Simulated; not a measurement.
**Cs2HgO2, a known structure type with other elements, at an estimated volume**

```yaml
crystal:
  lattice:
    - [0.00000, 4.14139, 0.00000]
    - [4.14139, 0.00000, 0.00000]
    - [2.07070, 2.07070, -7.11457]
  atoms:
    - { symbol: O, position: [0.13800, 0.13800, 0.72400] }
    - { symbol: O, position: [0.86200, 0.86200, 0.27600] }
    - { symbol: Cs, position: [0.33800, 0.33800, 0.32400] }
    - { symbol: Cs, position: [0.66200, 0.66200, 0.67600] }
    - { symbol: Hg, position: [0.00000, 0.00000, 0.00000] }
```

Single point with PBE, no spin polarisation. Cutoff 420 eV, PAW datasets, 7×7×7 Γ-centred k mesh, gaussian filling (width 0.0447 eV).

Q: Is it stable against the elements?

A: -0.95 eV an atom against the elements' usual phases (free molecules for gases, crystals otherwise, with no correction for O₂ or N₂), so it is bound against them; other compounds may still compete. Relaxing would lower it.

Q: Metal or insulator? Give the gap.

A: The gap is 1.95 eV, indirect (the least direct gap found is 1.99 eV). A semilocal functional usually gives too small a gap.

Q: Is the cell too large or too small?

A: The pressure is 6.5 GPa (compression positive), so with the atoms held at these fractions the cell would first expand.

Q: How is the charge shared?

A: Bader charges in e: Cs +0.80, Hg +0.61, O -1.10. In the mean Cs gives up most and O takes most.

Origin: a known structure type with other elements, at an estimated volume, so it need not be a known compound. Caveats: no spin-orbit coupling, which can shift this gap by tenths of an eV.

Time and hardware: the run behind this (5 atoms in its input) needed 46 s of wall time on one thread (processor not recorded). The program was a development build.
